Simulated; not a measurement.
Computed with an electronic-structure code, DFT PBE, scalar-relativistic, plane waves, PAW. Settings: cutoff 420 eV, Γ-centred meshes spaced at most about 0.3 Å⁻¹, and about 0.25 Å⁻¹ or finer for metals (2π included), Gaussian smearing. No spin polarisation.

Temperature and zero-point effects are left out.

Question: Order these relaxed structures of BiBr₂ by energy, lowest first, with the energy over the lowest of them.
A.

```cif
data_structure
_symmetry_space_group_name_H-M 'Fm-3m'
_symmetry_Int_Tables_number 225
_cell_length_a 7.3503
_cell_length_b 7.3503
_cell_length_c 7.3503
_cell_angle_alpha 90.000
_cell_angle_beta 90.000
_cell_angle_gamma 90.000
_cell_volume 397.11
loop_
_atom_site_label
_atom_site_type_symbol
_atom_site_symmetry_multiplicity
_atom_site_Wyckoff_symbol
_atom_site_fract_x
_atom_site_fract_y
_atom_site_fract_z
_atom_site_occupancy
Bi1 Bi 4 b 0.50000 0.00000 0.00000 1
Br1 Br 8 c 0.25000 0.75000 0.75000 1
```

B.

```cif
data_structure
_symmetry_space_group_name_H-M 'P4_2/nmc:1'
_symmetry_Int_Tables_number 137
_cell_length_a 5.3253
_cell_length_b 5.3253
_cell_length_c 8.4506
_cell_angle_alpha 90.000
_cell_angle_beta 90.000
_cell_angle_gamma 90.000
_cell_volume 239.65
loop_
_atom_site_label
_atom_site_type_symbol
_atom_site_symmetry_multiplicity
_atom_site_Wyckoff_symbol
_atom_site_fract_x
_atom_site_fract_y
_atom_site_fract_z
_atom_site_occupancy
Bi1 Bi 2 a 0.00000 0.00000 0.00000 1
Br1 Br 4 d 0.00000 0.50000 0.13166 1
```

Answer: B (0 meV/atom), A (96 meV/atom). Forms: B P4_2/nmc; A fluorite type, Fm-3m. Counting Br atoms around Bi (those within 1.25 times the shortest such distance or 1.15 times the sum of covalent radii; the shortest distance is added where it is long for a bond): B has Bi 4; A has Bi 8 from 3.2 Å. Both come from invented guesses.

Weakly bound directions are ill-defined at this level, which has no dispersion term (P4_2/nmc), and this can change margins and order among such cells. Spin–orbit coupling, which can matter for Bi, is left out. In Fm-3m an odd number of electrons in the primitive cell allows no gap without spin; a larger cell or a magnetic state could open one. Cells relaxed within their symmetry can be saddle points. Some types were kept out of the candidates beforehand, so the set may lack a known form.
